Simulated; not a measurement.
The calculation used DFT PBE, scalar-relativistic, plane waves, PAW. Settings: cutoff 420 eV, Γ-centred meshes spaced at most about 0.3 Å⁻¹, and about 0.25 Å⁻¹ or finer for metals (2π included), Gaussian smearing. Spin is collinear in cells that carry moments; the others ran without spin or lost their moments.

Temperature and zero-point effects are left out.

Question: Order these relaxed structures of Zr2NbTe4 by energy, lowest first, with the energy over the lowest of them.
A. (no moments) Space group P2_1/m (No. 11), monoclinic, a = 10.769 Å, b = 3.858 Å, c = 11.145 Å, β = 118.7°. Zr on its first site has 6 Te at 2.89–3.00 Å; around Zr on its second site lie 6 Te at 2.90–3.03 Å; around Nb lie 6 Te at 2.80–3.02 Å and 2 Nb at 3.06 Å; Te on its first site has 3 Zr at 2.89–2.90 Å and 1 Nb at 3.02 Å; 3 more sites not described.
B. (parallel moments up to 0.5 μB) Space group C2/m (No. 12), monoclinic, a = 15.113 Å, b = 3.810 Å, c = 7.233 Å, β = 117.3°. Around Zr lie 6 Te at 2.87–3.09 Å and 1 Nb at 3.40 Å; around Nb lie 6 Te at 2.81–2.87 Å and 2 Zr at 3.40 Å; around Te on its first site lie 1 Nb at 2.81 Å and 3 Zr at 2.87–2.89 Å; Te on its second site is surrounded by 2 Nb at 2.87 Å and 3 Zr at 2.99–3.09 Å.
C. (no moments) Space group P-3m1 (No. 164), trigonal, a = 3.783 Å, c = 14.779 Å. Around Zr lie 6 Te at 2.88–2.96 Å; around Nb lie 6 Te at 2.85 Å; around Te on its first site lie 3 Zr at 2.88 Å; Te on its second site has 3 Nb at 2.85 Å and 3 Zr at 2.96 Å.

Answer: A (0 meV/atom), B (79 meV/atom), C (132 meV/atom). Counting Te atoms around Nb and Zr (those within 1.25 times the shortest such distance or 1.15 times the sum of covalent radii, 1.27 where that leaves under three): A has Zr 6, Nb 6; B has Zr 6, Nb 6; C has Zr 6, Nb 6. All come from invented guesses.

Weakly bound directions are ill-defined at this level, which has no dispersion term (P-3m1), and this can change margins and order among such cells. These runs have no spin–orbit coupling, which can matter for Te. The magnetic state reached may not be the lowest. Cells relaxed within their symmetry can be saddle points. Some types were kept out of the candidates beforehand, so the set may lack a known form.
